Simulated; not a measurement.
# Structures of TlIn₂: which is lowest?

Plane-wave DFT with scalar-relativistic PAW potentials, cutoff 420 eV, Γ-centred meshes chosen by cell and gap, Gaussian smearing with energies taken to zero width. Every cell was relaxed (cell and atoms) in a run of its own, within the symmetry of its start. Functional: PBE.

Relaxed structures (starts from databases or built by putting these elements on another compound's sites):
A. P6/mmm, 3 atoms in the computed cell, a = 5.458 Å, c = 3.404 Å; sites (symmetry × multiplicity) Tl 6/mmm × 1, In -6m2 × 2; start: built
B. Fm-3m, 3 atoms in the computed cell, a = 7.322 Å; sites (symmetry × multiplicity) Tl m-3m × 4, In -43m × 8; start: built

Question: Rank them by energy. Could pressure change the order?

Answer:
| structure | group | E − E(lowest) (meV/atom) | V (Å³/atom) | gap on mesh (eV) |
| --- | --- | --- | --- | --- |
| A | P6/mmm | 0.0 | 29.27 | 0.00 |
| B | Fm-3m | 134 | 32.71 | 0.00 |

A is lowest, 134 meV/atom under B. The lowest is also the densest of these, so pressure wouldn't bring one of the others in at first order. Other structures may lie lower than all of these, and vibrations aren't counted.

Spin-orbit coupling is left out, which matters for the bands of heavy elements. For Tl, Pb and Bi spin-orbit coupling shifts energies too.

Of two timed runs behind this (PBE cell relaxation; inputs of 3 atoms), the shorter took 13 s of wall time and the longer 47 s, on one thread of Intel Xeon 6975P-C (Granite Rapids). Launch command: `dft run input.yaml --threads 1 --pin off --max-ram 2560MiB --backend cpu --events-out ev --progress --plain --runs-dir out`. The hosts were shared with other jobs. The program was a development build.
